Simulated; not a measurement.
Input

```yaml
crystal:
  lattice:
    - [5.153918524, 0.0, 0.0]
    - [0.0, 5.153918524, 0.0]
    - [0.0, 0.0, 5.153918524]
  atoms:
    - { symbol: Au, position: [1.0, 0.0, 1.0] }
    - { symbol: Au, position: [0.5, 0.5, 0.5] }
    - { symbol: Au, position: [0.25, 1.0, 0.5] }
    - { symbol: Au, position: [0.75, 1.0, 0.5] }
    - { symbol: Au, position: [0.5, 0.25, 1.0] }
    - { symbol: Au, position: [0.5, 0.75, 1.0] }
    - { symbol: Au, position: [0.0, 0.5, 0.25] }
    - { symbol: Au, position: [0.0, 0.5, 0.75] }
hamiltonian:
  xc: lda
  pseudopotentials:
    kind: paw
    paw:
      Au: "pseudopotentials/Au.paw"
basis:
  ecutwfc: 420
  fft_grid_basis: typed
kpoints:
  mp_grid: { grid: [7, 7, 7], shift: [0, 0, 0] }
magnetization:
  spin_polarized: false
scf:
  occupations: { method: fermi_dirac, width: 0.1 }
```

Terminal output

```
Warning: the record states the generating functional pbe (its physics header spells it `PBE`), which answers neither for hamiltonian.xc's functional nor for the lda family's — results may be inconsistent (PPs are generated against a specific XC)
Engine: dft, x86_64-unknown-linux-gnu
Pseudopotentials: kind: paw
Pseudopotential: Au, paw, valence charge 19, recommended cutoff 420 eV (normal) 
Functional definition: SPW92
  exchange = slater_x
  correlation = pw_c
Crystal: 8 atoms, lattice volume = 136.903 Å³
Basis set: ecut = 420 eV, 2721 PW (Γ)
Bands: 85, of which v1, the nominal top of the filled ones, is band 76 counted from 1 (75 counted from 0)
Symmetry: 48 space group operations
Space group: Pm-3n (ITA 223), of the structure as read, at distance tolerance 5.2e-5 Å
k-points: 20 of 343
Non-local potential: Au, projectors of the file, l = 0: 3, l = 1: 2, l = 2: 2, l = 3: 1
PAW form: soft (Blöchl's): semilocal exchange-correlation on the pseudo side does not see the compensation charge
PAW frozen core: Au, regenerated for the run's functional, and the local potential with it (the file was generated under x = pbe(κ = 0.804, μ = 0.2195149727645171), c = pbe(β = 0.06672455060314922))
PAW one-centre angular grid: Au, 590 points (default); XC on 64 Gauss nodes
Initial density: superposition of atomic densities (neutral atoms: chi_scale 0, normalization atom), corrected by the library's trained network
Initial wavefunctions: pseudopotential atomic-orbital guess
Functional: x = slater, c = lda
SCF iter   1: F=—  HF=-102918.415212 eV  |F-HF|=—  |Δ(HF+E_count)|=         —  Δρ=7.03e-3  dr2=3.77e-2  ethr=1.77e-3  ⟨swp⟩=4.9  Hψ=5134  notcnv=0  defer=9
SCF iter   2: F=—  HF=-102918.411233 eV  |F-HF|=—  |Δ(HF+E_count)|=   3.98e-3  Δρ=3.61e-3  dr2=8.92e-3  ethr=2.48e-5  ⟨swp⟩=2.4  Hψ=2757  notcnv=0  defer=12
SCF iter   3: F=—  HF=-102918.407868 eV  |F-HF|=—  |Δ(HF+E_count)|=   3.37e-3  Δρ=4.27e-4  dr2=1.39e-4  ethr=5.87e-6  ⟨swp⟩=2.0  Hψ=2358  notcnv=0  defer=12
SCF iter   4: F=—  HF=-102918.407865 eV  |F-HF|=—  |Δ(HF+E_count)|=   3.15e-6  Δρ=8.23e-5  dr2=1.10e-5  ethr=9.12e-8  ⟨swp⟩=2.0  Hψ=3158  notcnv=0  defer=12
SCF iter   5: F=—  HF=-102918.407871 eV  |F-HF|=—  |Δ(HF+E_count)|=   5.88e-6  Δρ=2.64e-5  dr2=8.17e-7  ethr=7.26e-9  ⟨swp⟩=2.0  Hψ=2515  notcnv=0  defer=12
SCF iter   6: F=-102918.407871 eV  HF=-102918.407871 eV  |F-HF|=6.68e-8  |Δ(HF+E_count)|=   2.17e-7  Δρ=7.79e-6  dr2=9.16e-8  ethr=6.58e-11  ⟨swp⟩=3.0  Hψ=4793  notcnv=0
SCF 1 converged in 6 iterations: F = -102918.407871 eV  dr2 = 9.16e-8
SCF converged after 6 iterations
Free energy (F): -102918.407871 eV
Harris-Foulkes:  -102918.407871 eV  (|F-HF|=6.68e-8)
Internal energy: -102918.338491 eV  (E = F + TS)
E sigma→0 (E₀):  -102918.373181 eV
Entropy (-TS):   -0.069379 eV (-8.672 meV/atom)
Fermi energy:    20.137410 eV
--- Per-component energies (eV) ---
  E_band       = -1729.533022
  E_kinetic    = 4845.338980
  E_local      = -13841.561243  (includes V_loc(G=0)·N_el)
  E_nonlocal   = 652.012533
  E_hartree    = 5877.318661
  E_xc         = -1814.603059
  E_vxc        = -2201.287954  (∫ρ·V_xc dr)
  E_paw        = -75388.832077  (= ΣΔE_a)
  E_vpaw       = -2938.694151  (= ΣTr[D̂ρ^β])
  E_aug_tail   = 0.010779  (compensation charges beyond the density's cutoff)
  E_ewald      = -23252.204807
  E_core_change = 4.181741  (= ΣΔE_core)
  E_smearing   = -0.069379  (= −TS)
  E_closure    = 0.000000  (closes the sum)
  Σ components = -102918.407871   (vs F -102918.407871, Δ=0.00e0)
```

Timing: the run behind this (8 atoms in its input) needed 7.4 s on 2 threads (processor not recorded). The program was a development build.
